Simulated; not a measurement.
## Zr started on a Zn site in zincblende ZnSe, 64 atoms, charge −1

Theory: DFT, PBEsol, PAW, plane waves.

Command:

```sh
dft run in.yaml --threads 8 --pin off --max-ram 118750MiB --runs-dir r --events-out ev --progress --plain --backend cuda --devices 0, --max-vram 170GiB
```

The input less its lattice and atoms (starting moments on atoms near the defect: 1 μB in all):

```yaml
crystal:
  symmetry: { detect: false }
kpoints:
  mp_grid: { grid: [1, 1, 1], shift: [0.25, 0.25, 0.25] }
hamiltonian:
  xc: pbesol
total_charge: -1
magnetization:
  spin_polarized: true
scf:
  occupations: { method: fermi_dirac, width: 0.01 }
relax:
  f_tol: 0.03
  max_steps: 80
  escape_saddle: false
  adjacent_minimum: "off"
output:
  forces: true
  eigenvalues: true
  populations: true
  charged_corrections: { epsilon: 8.6 }
```

Start:

```xyz
64
Lattice="11.2667 0.0000 0.0000 0.0000 11.2667 0.0000 0.0000 0.0000 11.2667" Properties=species:S:1:pos:R:3 pbc="T T T"
Zn    0.0077   11.2570   11.2536
Zn    0.0128   11.2359    5.6591
Zn   11.2548    5.6349    0.0455
Zn    0.0072    5.6261    5.6484
Zn    5.6271    0.0022   11.2559
Zn    5.6291   11.2643    5.6090
Zn    5.6263    5.6473    0.0358
Zn    2.7973    2.8264    0.0376
Zn    2.8138    2.8178    5.6584
Zn    2.8233    8.4684    0.0029
Zn    2.8167    8.4430    5.6631
Zn    8.4501    2.7879   11.2529
Zn    8.4392    2.8338    5.6271
Zn    8.4402    8.4703    0.0009
Zn    8.4572    8.4626    5.6715
Zn    2.8117    0.0115    2.7719
Zn    2.8485    0.0255    8.4461
Zn    2.8053    5.6024    2.8389
Zn    2.8377    5.6361    8.4685
Zn    8.4468    0.0076    2.7952
Zn    8.4538   11.2408    8.4803
Zn    8.4398    5.6501    2.8012
Zn    8.4548    5.6282    8.4032
Zn    0.0322    2.8028    2.8245
Zn   11.2493    2.8635    8.4314
Zn   11.2625    8.4352    2.8137
Zn    0.0009    8.4385    8.4366
Zn    5.6583    2.8222    2.8159
Zn    5.6262    2.8229    8.4247
Zn    5.6479    8.4272    2.8304
Zn    5.6741    8.4608    8.4833
Zr    5.6287    5.6265    5.6308
Se    1.4009    1.4444    1.4148
Se    1.3969    1.4057    7.0192
Se    1.4224    7.0616    1.4069
Se    1.3912    7.0201    6.9912
Se    7.0519    1.4172    1.3785
Se    7.0386    1.4207    7.0590
Se    7.0697    7.0599    1.4171
Se    7.0272    7.0504    7.0319
Se    4.2108    4.2300    1.4073
Se    4.2207    4.2471    7.0489
Se    4.2401    9.8373    1.4115
Se    4.2193    9.8665    7.0679
Se    9.8314    4.2405    1.4381
Se    9.8696    4.2265    7.0366
Se    9.8616    9.8583    1.3975
Se    9.8546    9.8400    7.0632
Se    4.2577    1.4477    4.2467
Se    4.2295    1.4025    9.8985
Se    4.2030    7.0732    4.2203
Se    4.2145    7.0286    9.8542
Se    9.8517    1.4297    4.2365
Se    9.8222    1.4176    9.8690
Se    9.8607    7.0655    4.1982
Se    9.8778    7.0114    9.8343
Se    1.4135    4.2312    4.2202
Se    1.4045    4.2200    9.8483
Se    1.4569    9.8851    4.2161
Se    1.4312    9.8626    9.8659
Se    7.0459    4.2374    4.1933
Se    7.0434    4.2455    9.8371
Se    7.0520    9.8176    4.2586
Se    7.0433    9.8876    9.8607
```

Steps:

```csv
step,energy less the first (eV),largest force component (eV/Å)
start,0.000,1.186
1,-0.728,0.196
2,-0.769,0.089
3,-0.782,0.026
```

A structure on the way, about -0.73 eV from the start:

```
Zn Zr Se
1.0
    11.26675    0.00000    0.00000
     0.00000   11.26675    0.00000
     0.00000    0.00000   11.26675
Zn Zr Se
31 1 32
Direct
  0.00055 0.99918 0.99874
  0.00120 0.99872 0.50132
  0.99916 0.50064 0.00259
  0.00116 0.50044 0.50136
  0.49922 0.00099 0.99898
  0.49937 0.00035 0.49815
  0.49953 0.50077 0.00148
  0.24854 0.25056 0.00234
  0.24597 0.24546 0.50072
  0.24950 0.75246 0.00016
  0.24684 0.75320 0.50160
  0.75097 0.24754 0.99851
  0.75243 0.24667 0.49933
  0.75059 0.75171 0.00085
  0.75419 0.75566 0.50046
  0.24887 0.00050 0.24755
  0.25174 0.00142 0.75016
  0.24558 0.49768 0.24787
  0.24803 0.50067 0.75520
  0.75093 0.00039 0.24804
  0.75099 0.99998 0.75220
  0.75339 0.50112 0.24537
  0.75378 0.49881 0.75243
  0.00155 0.24814 0.25045
  0.99906 0.25318 0.74949
  0.99953 0.74888 0.25015
  0.00035 0.74987 0.75060
  0.50077 0.24632 0.24674
  0.50075 0.24706 0.75181
  0.50116 0.75230 0.24787
  0.50103 0.75440 0.75540
  0.50041 0.50132 0.50023
  0.12412 0.12591 0.12476
  0.12247 0.12352 0.62685
  0.12436 0.62717 0.12349
  0.12453 0.62507 0.62408
  0.62658 0.12367 0.12238
  0.62523 0.12444 0.62550
  0.62606 0.62618 0.12437
  0.63456 0.63504 0.63403
  0.37457 0.37512 0.12464
  0.36603 0.36733 0.63322
  0.37541 0.87631 0.12390
  0.37463 0.87602 0.62597
  0.87591 0.37372 0.12431
  0.87537 0.37501 0.62392
  0.87632 0.87524 0.12463
  0.87666 0.87629 0.62769
  0.37534 0.12548 0.37445
  0.37385 0.12480 0.87770
  0.36564 0.63394 0.36632
  0.37403 0.62571 0.87598
  0.87636 0.12309 0.37470
  0.87549 0.12564 0.87483
  0.87559 0.62565 0.37454
  0.87647 0.62582 0.87594
  0.12422 0.37457 0.37478
  0.12311 0.37430 0.87680
  0.12480 0.87738 0.37353
  0.12565 0.87584 0.87454
  0.63323 0.36777 0.36524
  0.62511 0.37527 0.87557
  0.62576 0.87556 0.37509
  0.62668 0.87744 0.87664
```

End:

```
Zn Zr Se
1.0
    11.26675    0.00000    0.00000
     0.00000   11.26675    0.00000
     0.00000    0.00000   11.26675
Zn Zr Se
31 1 32
Cartesian
  0.0016 0.0000 11.2636
  0.0117 0.0104 5.6345
  0.0070 5.6376 0.0121
  0.0022 5.6388 5.6369
  5.6308 0.0143 0.0076
  5.6339 0.0025 5.6309
  5.6344 5.6367 0.0009
  2.8153 2.8201 0.0062
  2.7739 2.7735 5.6289
  2.8167 8.4540 11.2613
  2.7835 8.4786 5.6298
  8.4498 2.8183 11.2578
  8.4742 2.7839 5.6252
  8.4531 8.4571 0.0113
  8.5038 8.5085 5.6166
  2.8160 0.0059 2.8152
  2.8214 11.2635 8.4481
  2.7724 5.6262 2.7734
  2.7895 5.6291 8.4786
  8.4515 11.2622 2.8134
  8.4545 0.0150 8.4521
  8.4769 5.6272 2.7837
  8.5020 5.6183 8.5042
  0.0058 2.8167 2.8188
  11.2613 2.8251 8.4490
  11.2596 8.4470 2.8201
  0.0099 8.4514 8.4553
  5.6297 2.7755 2.7765
  5.6311 2.7881 8.4714
  5.6290 8.4748 2.7860
  5.6197 8.5058 8.5036
  5.6840 5.6919 5.6855
  1.4066 1.4073 1.4059
  1.3939 1.3964 7.0621
  1.3941 7.0620 1.3937
  1.4072 7.0435 7.0451
  7.0604 1.3961 1.3940
  7.0424 1.4054 7.0399
  7.0432 7.0429 1.4050
  7.1841 7.1861 7.1831
  4.2253 4.2249 1.4041
  4.1500 4.1512 7.1063
  4.2179 9.8774 1.3898
  4.2214 9.8574 7.0333
  9.8762 4.2159 1.3891
  9.8539 4.2212 7.0334
  9.8623 9.8605 1.4088
  9.8843 9.8844 7.0535
  4.2222 1.4049 4.2225
  4.2164 1.3950 9.8725
  4.1461 7.1108 4.1477
  4.2211 7.0387 9.8565
  9.8754 1.3890 4.2161
  9.8617 1.4126 9.8581
  9.8546 7.0352 4.2208
  9.8805 7.0552 9.8842
  1.4035 4.2254 4.2251
  1.3893 4.2210 9.8764
  1.3884 9.8766 4.2163
  1.4106 9.8608 9.8571
  7.1066 4.1526 4.1521
  7.0340 4.2213 9.8559
  7.0354 9.8588 4.2165
  7.0536 9.8871 9.8827
```

The calculation finished and met its thresholds.

Time: 7.6 s of wall time on one NVIDIA GB200 with 8 processor threads, on a host shared with other runs; peak host memory 2.3 GiB.

(1) How much energy did the relaxation gain, and which atom moved most?

The moment started at 1 μB and ended at 2.9 μB; no other spin state is shown. The one k point has no symmetry partners, which can distort the end along one axis.

## Answers

(1) 0.78 eV in 3 steps, from a start with small random displacements; atom 40 (Se) moved 0.26 Å, the median atom 0.04 Å (drift of the whole cell removed).
